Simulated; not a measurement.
The elements of this relaxed trial crystal are hidden behind letters.

```
lattice vectors (Å)
   4.3133    0.0000    0.0000
   0.0000    7.6200    0.0000
  -0.0007    0.0000    4.3148
fractional positions
X 0.9777 0.2500 0.0157
X 0.9777 0.7500 0.0157
X 0.3040 0.0000 0.7333
X 0.6584 0.0000 0.2060
X 0.2630 0.5000 0.3399
X 0.7908 0.5000 0.6944
Z 0.1281 0.1563 0.7699
Z 0.8393 0.1534 0.2668
Z 0.2260 0.3431 0.1647
Z 0.7288 0.3472 0.8758
Z 0.1281 0.8437 0.7699
Z 0.8393 0.8466 0.2668
Z 0.2260 0.6569 0.1647
Z 0.7288 0.6528 0.8758
Z 0.5918 0.0000 0.8854
Z 0.3872 0.0000 0.4037
Z 0.5929 0.5000 0.4232
Z 0.1112 0.5000 0.6278
```

These are results of DFT PBE, scalar-relativistic, plane waves, PAW, not measurements. The final run on the 18-atom cell used 420 eV, a Γ-centred 6×4×6 mesh, 0.02 eV smearing and no spin polarisation.

| Quantity | Value |
| --- | --- |
| Space group | Pm (No. 6) |
| Conventional cell | a = 4.313 Å, b = 7.620 Å, c = 4.315 Å, β = 90.0° |
| Volume per atom | 7.88 Å³ |
| Density | 0.77 g/cm³ |
| Energy over the elements | −0.027 eV/atom |
| Gap on the 6×4×6 mesh of the 18-atom cell | 5.86 eV |

Energies are uncorrected and count from the elements' standard states at the same level.

Problem. X is an s-block element of period 2 and Z is an s-block element of period 1. Which elements are they?

Solution. X = Be, Z = H, so the formula is BeH2. Density times volume gives a mean mass of 0.77 × 7.88/1.6605 = 3.7 u per atom, and this set has 3.7 u. Among the elements that the hints allow, only these give it. Around Be on a site of symmetry 1 lie 4 H at 1.43–1.44 Å; Be on a site of symmetry m is surrounded by 4 H at 1.40–1.47 Å; around H on a site of symmetry 1 lie 2 Be at 1.42–1.43 Å; 10 more sites not described.

Kohn–Sham gaps at this level usually fall short of measured ones. This cell was reached by moving the atoms of another relaxed cell at random and relaxing again, last within the group found; it had no such test of its own. Another cell of BeH2 relaxed alike, in Cc, lies 22 meV/atom lower, so this cell isn't the stable form at this level.

Wall time of the runs, where recorded: PBE single point (18 atoms), 5.9 s; PBE cell relaxation (2 runs, 12 to 18 atoms), 24 to 74 s each. They ran on one thread of Arm Neoverse V1 or Arm Neoverse V2. Launch command: `dft run input.yaml --threads 1 --pin off --max-ram 2560MiB --backend cpu --events-out ev --progress --plain --runs-dir out`. This isn't a like-for-like benchmark. The hosts were shared, and the program was a development build.
